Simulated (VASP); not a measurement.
From an unnamed-code input to VASP: TlCl (strained rocksalt)

Unnamed-code input

```yaml
crystal:
  lattice:
    - [0.0, 3.2163560132, 3.2163560132]
    - [3.1002455611, 0.0, 3.2163560132]
    - [3.1002455611, 3.2163560132, 0.0]
  atoms:
    - { symbol: Tl, position: [0.0, 0.0, 0.0] }
    - { symbol: Cl, position: [0.5, 0.5, 0.5] }
kpoints:
  mp_grid: { grid: [8, 8, 8] }
  band_path:
    path:
      - [0.0, 0.0, 0.0]
      - [0.5, 0.0, 0.5]
      - [0.625, 0.25, 0.625]
      - [0.375, 0.375, 0.75]
      - [0.5, 0.5, 0.5]
      - [0.5, 0.25, 0.75]
      - [0.0, 0.0, 0.5]
    npoints: 1
hamiltonian:
  xc: r2scan
scf:
  occupations: { method: fixed }
  n_extra_bands: 4
output:
  forces: true
  stress: true
  eigenvalues: true
```

Question: Write VASP inputs for this cell and level of theory.

Answer: 

INCAR

```
LASPH = .TRUE.
METAGGA = R2SCAN
LREAL = .FALSE.
LWAVE = .FALSE.
EDIFF = 1E-7
ENCUT = 520
LCHARG = .TRUE.
NELM = 120
ISIF = 2
NSW = 0
ISMEAR = 0
ALGO = Normal
PREC = Accurate
LELF = .TRUE.
SIGMA = 0.01
NBANDS = 17
IBRION = -1
```

KPOINTS

```
KPOINTS created by Atomic Simulation Environment
0
Gamma
8 8 8
0 0 0
```

KPOINTS_OPT

```
special points
7
Reciprocal
0.0000000000 0.0000000000 0.0000000000 1
0.5000000000 0.0000000000 0.5000000000 1
0.6250000000 0.2500000000 0.6250000000 1
0.3750000000 0.3750000000 0.7500000000 1
0.5000000000 0.5000000000 0.5000000000 1
0.5000000000 0.2500000000 0.7500000000 1
0.0000000000 0.0000000000 0.5000000000 1
```

POSCAR

```
Tl Cl
 1.0000000000000000
     0.0000000000000000    3.2163560132000000    3.2163560132000000
     3.1002455610999999    0.0000000000000000    3.2163560132000000
     3.1002455610999999    3.2163560132000000    0.0000000000000000
 Tl  Cl
   1   1
Cartesian
  0.0000000000000000  0.0000000000000000  0.0000000000000000
  3.1002455610999999  3.2163560132000000  3.2163560132000000
```

VASP ran with the recommended PBE PAW datasets (20 valence electrons in the cell). Other inputs would serve too.

```csv
,unnamed code,VASP
gap between bands v and c,2.55 eV,2.56 eV
least direct gap,2.55 eV,2.56 eV
pressure,1.0 GPa,1.0 GPa
```

Each program uses its own PAW datasets. VASP's cell holds 20 valence electrons and the unnamed code's 20. The unnamed code's stress includes a Pulay correction; VASP's doesn't.

Time and hardware: the r2SCAN single point behind this (2 atoms in its input) took 4.2 min on one MPI rank of Intel Xeon Platinum 8488C. Command: `mpirun -np 1 vasp_std`. The host was shared with other jobs.
